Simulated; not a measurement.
A crystal relaxed with r2SCAN in a plane-wave code has space group P-6m2 (No. 187) and a = 3.972 Å, c = 9.693 Å.

```tsv
atom	site	x	y	z
Xx	1d	0.3333	0.6667	0.5000
Y	1c	0.3333	0.6667	0.0000
Y	2i	0.6667	0.3333	0.7433
N	2h	0.3333	0.6667	0.7495
N	1e	0.6667	0.3333	0.0000
N	1f	0.6667	0.3333	0.5000
```

With r2SCAN the gap is 1.07 eV and direct, at Γ. With HSE06 the gap is 1.68 eV and direct, at Γ. Meshes: r2SCAN 12×12×4, HSE06 6×6×2.

Question: Which element is Xx?
A. Ga
B. Tl
C. Al
D. In

Answer: D. Xx is In: an ordered 8-atom cell of Y3InN4 on the wurtzite lattice (P-6m2) (it has left that coordination). In has 5 N at 2.29–2.42 Å; Y has 5 N at 2.29–2.43 Å; Y has 5 N at 2.29–2.49 Å; N has 4 Y at 2.29–2.43 Å and 1 In at 2.42 Å; N has 5 Y at 2.29–2.49 Å; N has 3 In at 2.29 Å and 2 Y at 2.36 Å.

All values are calculated for a non-magnetic cell, which may be hypothetical.

Spin-orbit coupling is left out.

The meshes of the hybrids are coarse, so their gaps aren't converged to the digits shown.

Cost: 6 timed runs behind this (inputs of 8 atoms) took 13 s to 1.8 min of wall time each (median 52 s), on 4 threads of Arm Neoverse V2. For example: r2SCAN single point, 20 s; HSE06 single point, 1.8 min. This isn't a like-for-like benchmark. The hosts were shared, so the times are rough. The program was a development build.
